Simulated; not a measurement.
## Two states of EuSi

```xyz
4
Lattice="0.0000 2.6830 2.6830 2.6830 0.0000 2.6830 5.3660 5.3660 0.0000" Properties=species:S:1:pos:R:3 pbc="T T T"
Eu    0.0000    0.0000    0.0000
Eu    2.6830    2.6830    0.0000
Si    2.6830    2.6830    2.6830
Si    5.3660    5.3660    2.6830
```

Single point with PBE, with U_eff = 5.5 eV on Eu f (atomic projectors). Cutoff 420 eV, PAW datasets, 6×6×3 Γ-centred k mesh, tetrahedron filling.

State A: Eu1 up, Eu2 up (collinear spin). State B: Eu1 up, Eu2 down (collinear spin).

Which state is lower, and how do they differ?

State B is lower by 6.6 meV an atom at zero smearing. So small a gap isn't resolved on this mesh where a state is a metal.

| state | free energy (meV/atom) | largest moment in a small sphere (μB) | net moment (μB/cell) | gap on mesh (eV) | pressure (GPa) | largest force (eV/Å) |
| --- | --- | --- | --- | --- | --- | --- |
| A | 6.6 | 6.69 | 15.09 | metal | 33.4 | 0.00 |
| B | 0.0 | 6.61 | 0.00 | metal | 34.7 | 0.00 |

Origin: a known structure type with other elements, at an estimated volume, so it need not be a known compound. Caveats: empty levels are not fully converged; the k mesh is coarse if the cell is a metal; atoms or cell far from equilibrium; forces and stress under tetrahedra may miss the slope of the energy.

Time and hardware: of two timed runs behind this (inputs of 4 atoms), the shorter took 65 s of wall time and the longer 70 s, on one thread (processor not recorded). The program was a development build.
